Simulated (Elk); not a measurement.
# A metal with nuclear charge 76.45 (Os–Ir)

In a virtual crystal each site holds one averaged atom with a fractional nuclear charge, a model of a random alloy or of doping without local disorder.

Elk 11.2.3 (with local patches), all-electron APW+lo, PBE, scalar-relativistic bands, R·Kmax = 7.5, lmax = 8, energies extrapolated to zero smearing, Fermi–Dirac smearing of 0.082 eV, spheres of 2.38 bohr, meshes bcc 18×18×18, fcc 17×17×17, hcp 16×16×9; all structures at 14.38 Å³/atom, hcp at c/a = 1.62. For eight real non-magnetic metals such differences agreed with a second LAPW code within 2 meV/atom on the same meshes, but the meshes themselves leave up to 10 meV/atom. N(EF) comes from the interpolated density of states. The volume was set, not relaxed.

```tsv
structure	E − E(bcc, no spin) (meV/atom)	N(EF), interpolated DOS (states/eV/atom)
bcc	0.0	1.80
fcc	?	0.80
hcp	?	0.77
```

**Question.** Fill in "E − E(bcc, no spin) (meV/atom)" for the row "hcp".

**Answer.** -844.6.

**Question.** Give the missing entry: row "fcc", column "E − E(bcc, no spin) (meV/atom)".

**Answer.** -821.0.

Cost: 3 timed runs behind this took 29 to 69 s of wall time each, on one thread of Arm Neoverse V1. Launch command: `OMP_NUM_THREADS=1 elk`. The hosts were shared with other jobs, which can slow a run.
